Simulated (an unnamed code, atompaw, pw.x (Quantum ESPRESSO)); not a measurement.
**tantalum (Ta): does the PAW (atompaw) potential hold in the solid?**

Ta, PAW, made with atompaw 4.2.0.5 (PBE, scalar-relativistic). Core [Kr] 4d10 4f14, reference 5s2 5p6 5d3 6s2 6p0. Waves: 5s (bound): rc 1.65 bohr; 6s (bound): rc 2.05 bohr; 5p (bound): rc 2.05 bohr; 6p (bound, empty): rc 2.05 bohr; 5d (bound): rc 2.05 bohr; 5d channel at 3.45 Ry: rc 2.05 bohr. Local part: bessel scheme, radius 1.70 bohr. Core correction: smooth core density matched at 2.00 bohr. Augmentation charge: besselshape compensation charge, radius 1.80 bohr; PAW radius 2.05 bohr; waves and projectors: custom rrkj gramschmidtortho.

Atomic tests: cutoffs needed: 25 Ry and 40 Ry (the cutoffs (Ry, on a coarse ladder) from which the occupation-weighted sum of valence levels, in a spherical-Bessel basis at the reference potential, stays within 10 and 1 mRy of its value at 400 Ry); ghost test: no extra level below or beside the all-electron valence levels (s, p, d, f tested) (spherical-Bessel basis up to 400 Ry, 20 bohr box); lowest eigenvalue of the overlap operator: 0.10 (s channel).

Crystal test: sc Ta in pw.x 7.5, no spin, 12³ k-points, Fermi–Dirac smearing 0.01 Ry, cutoffs 50/500 Ry. The lattice is a test structure that the element need not adopt, and mesh and smearing are coarse.

pw.x input:

```
&control
  calculation='scf', prefix='x', pseudo_dir='./', outdir='./tmp', tstress=.true., disk_io='low'
/
&system
  ibrav=0, nat=1, ntyp=1, ecutwfc=50, ecutrho=500, nbnd=14,
  occupations='smearing', smearing='fd', degauss=0.01
/
&electrons
  conv_thr=1e-09, mixing_beta=0.4, electron_maxstep=70
/
ATOMIC_SPECIES
Ta 1.0 Ta.UPF
CELL_PARAMETERS angstrom
  2.73132247 0.00000000 0.00000000
  0.00000000 2.73132247 0.00000000
  0.00000000 0.00000000 2.73132247
ATOMIC_POSITIONS crystal
Ta 0.0000 0.0000 0.0000
K_POINTS automatic
12 12 12 0 0 0
```

```bash
pw.x < Ta.scf.in > Ta.scf.out
```

**Question.** How does the run end?

**Answer.** It converges; the pressure is 0.52 GPa against 1.79 GPa from all-electron LAPW.  The log shows:

```
     using ibrav=0 with symmetry is DISCOURAGED, use correct ibrav instead
     lattice parameter (alat)  =       5.1615  a.u.
     unit-cell volume          =     137.5041 (a.u.)^3
     number of electrons       =        13.00
     number of Kohn-Sham states=           14
     kinetic-energy cutoff     =      50.0000  Ry
     charge density cutoff     =     500.0000  Ry
     scf convergence threshold =      1.0E-09
     Exchange-correlation= SLA PW PBX PBC
     number of k points=    84  Fermi-Dirac smearing, width (Ry)=  0.0100
     iteration #  1     ecut=    50.00 Ry     beta= 0.40
     total energy              =    -727.05534206 Ry
     estimated scf accuracy    <       0.05222697 Ry
     iteration #  2     ecut=    50.00 Ry     beta= 0.40
     total energy              =    -727.05727985 Ry
     estimated scf accuracy    <       0.00683900 Ry
     iteration #  3     ecut=    50.00 Ry     beta= 0.40
     total energy              =    -727.06095033 Ry
     estimated scf accuracy    <       0.00104478 Ry
     iteration #  4     ecut=    50.00 Ry     beta= 0.40
     total energy              =    -727.06141077 Ry
     estimated scf accuracy    <       0.00017766 Ry
     [... 5 iterations left out ...]
     iteration # 10     ecut=    50.00 Ry     beta= 0.40
     total energy              =    -727.06153769 Ry
     estimated scf accuracy    <       0.00000001 Ry
     iteration # 11     ecut=    50.00 Ry     beta= 0.40
     total energy              =    -727.06153769 Ry
     estimated scf accuracy    <          5.4E-09 Ry
     iteration # 12     ecut=    50.00 Ry     beta= 0.40
     total energy              =    -727.06153769 Ry
     estimated scf accuracy    <          3.8E-09 Ry
     iteration # 13     ecut=    50.00 Ry     beta= 0.40
     the Fermi energy is    15.6571 ev
!    total energy              =    -727.06153769 Ry
     estimated scf accuracy    <          4.5E-10 Ry
     smearing contrib. (-TS)   =      -0.00373833 Ry
     convergence has been achieved in  13 iterations
          total   stress  (Ry/bohr**3)                   (kbar)     P=        5.24
```

Run time: one of the runs behind this, made with atompaw, took 9.9 s on one thread of Intel Xeon 6975P-C. Command: `atompaw < Ta.input > Ta.log`. The machine was shared with other jobs.
